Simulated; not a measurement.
# Structure relaxation of Sb2Os

The calculation used an electronic-structure code, DFT PBE, scalar-relativistic, plane waves, PAW. Cutoff 420 eV, Γ-centred k mesh, Gaussian smearing, no spin polarisation in the final step.

Sb2Os was placed on the rutile structure type (P4_2/mnm, No. 136), with Os in place of Ti, Sb in place of O, at a guessed volume.

```
CELL_PARAMETERS angstrom
5.88831 0.00000 0.00000
0.00000 5.88831 0.00000
0.00000 0.00000 3.79267
ATOMIC_POSITIONS crystal
Sb 0.30600 0.30600 0.00000
Sb 0.19400 0.80600 0.50000
Sb 0.69400 0.69400 0.00000
Sb 0.80600 0.19400 0.50000
Os 0.00000 0.00000 0.00000
Os 0.50000 0.50000 0.50000
```

Steps on the 4×4×4 mesh (6 atoms). 6 of 6 steps are shown, and the free energy counts from the last. Trial steps that were taken back and renewals of the plane-wave basis can be among the rows.

```tsv
step	ΔF (meV/atom)	V (Å³/atom)	P (GPa)	largest force component (eV/Å)
1	260.4	21.92	24.12	1.009
2	20.6	24.56	4.07	0.097
3	2.7	25.14	0.68	0.016
4	2.0	25.40	-0.16	0.049
5	1.4	25.34	0.00	0.011
6	0.0	25.34	0.04	0.012
```

A final relaxation ran on a 6×6×10 mesh. The relaxed crystal, P4_2/mnm (No. 136):

Space group P4_2/mnm (No. 136). a = 6.073 Å, b = 6.073 Å, c = 4.120 Å, α = 90.00°, β = 90.00°, γ = 90.00°
| atom | site | symmetry | x | y | z |
| --- | --- | --- | --- | --- | --- |
| Sb | 4f | m.2m | 0.3056 | 0.3056 | 0.0000 |
| Os | 2a | m.mm | 0.0000 | 0.0000 | 0.0000 |

```json
{
  "Volume per atom": "25.32 Å³",
  "Density": "9.48 g/cm³",
  "Energy over the elements": "0.26 eV/atom",
  "Gap on the 6×6×10 mesh": "0 eV (a metal)"
}
```

The zero of energy is the elements' standard structures at the same level; no fitted shifts are applied.

The final run used a 6×6×10 mesh on its 6-atom cell and 0.10 eV smearing. The k mesh leaves about 4 meV/atom of noise in metals. Spin–orbit coupling is left out.

A structure relaxed within its symmetry needn't be a true minimum.

Cost: 3 runs of about 3.5 core-minutes in all, on Arm Neoverse V1 (shared hosts).